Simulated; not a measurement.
# CaYO, a known structure type with other elements, at an estimated volume

```
Y O Ca
1.0
     3.91643    0.03953   -0.01535
     0.03953    3.99485    0.10556
    -0.02889    0.19870    7.45513
Y O Ca
2 2 2
Direct
  0.00033 0.48556 0.16897
  0.49944 0.01278 0.83763
  0.00817 0.99982 0.99304
  0.46575 0.50976 0.00174
  0.97044 0.49630 0.59932
  0.52481 0.00055 0.35166
```

Method: r2SCAN, no spin polarisation; PAW, plane waves to 500 eV, 5×5×3 (shifted by 0, 0.5, 0 steps) mesh, fermi-dirac occupations (width 0.0149 eV), atoms fixed.

Question: Which atom feels the largest force, and which way?

Answer: The largest is on Y1: 4.85 eV/Å, components (0.06, 0.38, -4.83). It makes 55° with the line to a nearest neighbour, O4 at 2.22 Å.

Question: What do density and ELF say about some of the short contacts?

Answer: Y–O at 2.22 Å: least valence density 0.49 e/Å³ and ELF 0.18 there. O–O at 2.63 Å: least valence density 0.16 e/Å³ and ELF 0.06 there. Ca–Y at 3.00 Å: least valence density 0.10 e/Å³ and ELF 0.04 there. Both are smooth PAW fields, read partly inside the augmentation spheres.

Question: What does the stress say?

Answer: The pressure is 10.0 GPa (compression positive), so with the atoms held at these fractions the cell would first expand; the forces are large, so a full relaxation may end otherwise. The principal stresses 6.3, 10.0, 13.7 GPa differ, so its shape would change too.

Question: What happens at the Fermi level?

Answer: It is a metal, with about 3.5 states/eV a cell as the mean within 0.25 eV of the Fermi level.

Origin: a known structure type with other elements, at an estimated volume, so it need not be a known compound. Caveats: many states at the Fermi level without spin polarisation, so a magnetic state may lie lower; the k mesh is coarse if the cell is a metal; atoms or cell far from equilibrium.

Run time, from a saved density: 21 s on 1 thread of Intel(R) Xeon(R) 6975P-C (Granite Rapids) (shared host), peak memory 0.66 GiB. The time holds forces, stress, DOS, ELF.
